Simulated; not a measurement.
The elements of this relaxed trial crystal are hidden behind letters.

```
lattice vectors (Å)
   3.1275    0.0000    0.0000
   0.0000    3.1275    0.0000
   0.0000    0.0000    6.0967
fractional positions
X 0.5000 0.5000 0.0000
Z 0.5000 0.5000 0.5000
Q 0.0000 0.0000 0.0000
```

These are results of DFT PBE, scalar-relativistic, plane waves, PAW, not measurements. Settings of the last relaxation (3-atom cell): 420 eV, 14×14×8 k points, Gaussian smearing of 0.10 eV, no spin polarisation.

```
Space group                                : P4/mmm (No. 123)
Conventional cell                          : a = 3.128 Å, c = 6.097 Å
Volume per atom                            : 19.88 Å³
Density                                    : 11.23 g/cm³
Energy over the elements                   : −1.47 eV/atom
Gap on the 14×14×8 mesh of the 3-atom cell : 0 eV (a metal)
```

Energies are uncorrected and count from the elements' standard states at the same level.

Q: X is a d-block element of period 6, Z is a p-block element of period 6 and Q is a p-block element of period 2. Which elements are they?

A: X = Hf, Z = Bi, Q = O, so the formula is HfBiO. Density times volume gives a mean mass of 11.23 × 19.88/1.6605 = 134.4 u per atom, and this set has 134.5 u. Hf has 4 O at 2.21 Å, 2 Bi at 3.05 Å and 4 Hf at 3.13 Å; Bi is surrounded by 2 Hf at 3.05 Å and 4 Bi at 3.13 Å; O is surrounded by 4 Hf at 2.21 Å. Other sets within the hints have nearly the same mass, so mass alone doesn't settle it; this one was computed.

Spin–orbit coupling, which can matter for Bi and Hf, is left out. An odd number of electrons in the primitive cell allows no gap without spin; a larger cell or a magnetic state could open one. A structure relaxed within its symmetry needn't be a true minimum. Another cell of HfBiO relaxed alike, in P4/nmm, lies 261 meV/atom lower, so this cell isn't the stable form at this level.

Wall time of the runs, where recorded: PBE single point (3 atoms), 4.8 s; PBE cell relaxation (4 runs, 3 to 6 atoms), 23 s to 4.4 min each. They ran on one thread of Intel Xeon at 2.5 GHz (Skylake/Cascade Lake). Launch command: `dft run input.yaml --threads 1 --pin off --max-ram 2560MiB --backend cpu --events-out ev --progress --plain --runs-dir out`. The times give a sense of scale, and aren't a controlled comparison. The hosts were shared, and the program was a development build.
